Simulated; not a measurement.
## EuCl₂ (fluorite structure)

The computed numbers are results of PBE, scalar-relativistic (collinear spin) in a plane-wave PAW code at 420 eV, Γ-centred 6×6×6 mesh, 0.05 eV Gaussian smearing; PAW files: the program's generated set soft_2.

```
CELL_PARAMETERS angstrom
0.00000 3.49546 3.49546
3.49546 0.00000 3.49546
6.99092 6.99092 0.00000
ATOMIC_POSITIONS crystal
Eu 0.00000 0.00000 0.00000
Cl 0.25000 0.25000 0.12500
Cl 0.75000 0.75000 0.37500
Eu 0.00000 0.00000 0.50000
Cl 0.25000 0.25000 0.62500
Cl 0.75000 0.75000 0.87500
```

The cell came from substitution into a structure type; no database entry of this phase was matched, which doesn't show that none exists.

Starting moments: Eu 7.6 μB on each such atom, all parallel.

The run ends ferromagnetic, with site spin moments Eu 6.88 μB.

The cell above (space group Fm-3m at a tolerance of 0.05 Å) comes from a relaxation within its symmetry on a finer mesh. All atoms were then moved at random (spread 0.05 Å) and the cell was relaxed without symmetry.

Question: Is the structure a local minimum under this test?

Answer: It returns: the energy ends within 0.1 meV/atom of the undisturbed cell and space group Fm-3m is found again (tolerance 0.05 Å). The test covers only distortions that fit this cell.

These numbers lack spin–orbit coupling. Site moments are of spin, integrated over atomic spheres. Only parallel moments were tried, so the real magnetic order may be another.

Wall-clock times with 6 atoms in the input, where recorded: PBE single point, 23 s; PBE cell relaxation, 7.9 min. They ran on 2 threads of Arm Neoverse V2. Launch command: `dft run input.yaml --threads 2 --pin off --max-ram 2662MiB --backend cpu --events-out ev --progress --plain --runs-dir out`. Each time covers all that its run computed. The hosts were shared, and the program was a development build.
